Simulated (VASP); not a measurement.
# Re (an interface model): single point with PBE

Crystal: Re (an interface model).

```
CELL_PARAMETERS angstrom
2.77576 0.00000 0.00000
-1.38788 2.40388 0.00000
0.00000 0.00000 26.88679
ATOMIC_POSITIONS crystal
Re 0.00000 0.00000 0.99989
Re 0.33333 0.66667 0.08377
Re 0.00000 0.00000 0.16623
Re 0.33333 0.66667 0.25011
Re 0.66667 0.33333 0.33322
Re 0.00000 0.00000 0.41711
Re 0.66667 0.33333 0.49956
Re 0.00000 0.00000 0.58344
Re 0.33333 0.66667 0.66656
Re 0.66667 0.33333 0.75044
Re 0.33333 0.66667 0.83289
Re 0.66667 0.33333 0.91678
```

The cell was built by a generator and needn't be a form met in nature.

```json
{
  "Program": "VASP 6.6.1",
  "Task": "single point",
  "Functional": "PBE",
  "Potentials or basis": "VASP PAW PBE potentials, release 64 (Re)",
  "Cutoff": "520 eV",
  "k mesh": "19 × 19 × 3",
  "Occupations": "gaussian, width 0.6 eV",
  "Spin": "no spin polarisation"
}
```

```
Pressure               : 0.9 GPa
Largest force          : 0.037 eV/Å
Band gap on the k mesh : none (metal or under the smearing width)
```

Forces on the atoms (eV/Å):
```
Re   0.000  0.000  0.037
Re   0.000  0.000  0.000
Re   0.000  0.000  0.000
Re   0.000  0.000 -0.037
Re   0.000  0.000  0.037
Re   0.000  0.000  0.000
Re   0.000  0.000  0.000
Re   0.000  0.000 -0.037
Re   0.000  0.000  0.037
Re   0.000  0.000  0.000
Re   0.000  0.000  0.000
Re   0.000  0.000 -0.037
```

Stress tensor (GPa, compression positive):
```
0.76 0.00 0.00
0.00 0.76 0.00
0.00 0.00 1.09
```

Levels at points of the mesh, in eV from the Fermi level:
```csv
k point,band 39,band 40,band 41,band 42,band 43,band 44
"(0.00, 0.00, 0.00)",-1.52,-1.30,-1.30,-1.08,-1.08,-1.08
```

Wall time 7.7 min on 8 MPI ranks on Intel(R) Xeon(R) 6975P-C (Granite Rapids) (shared host), peak memory 0.9 GiB a rank.

Spin-orbit coupling is left out, which matters for the levels of Re.
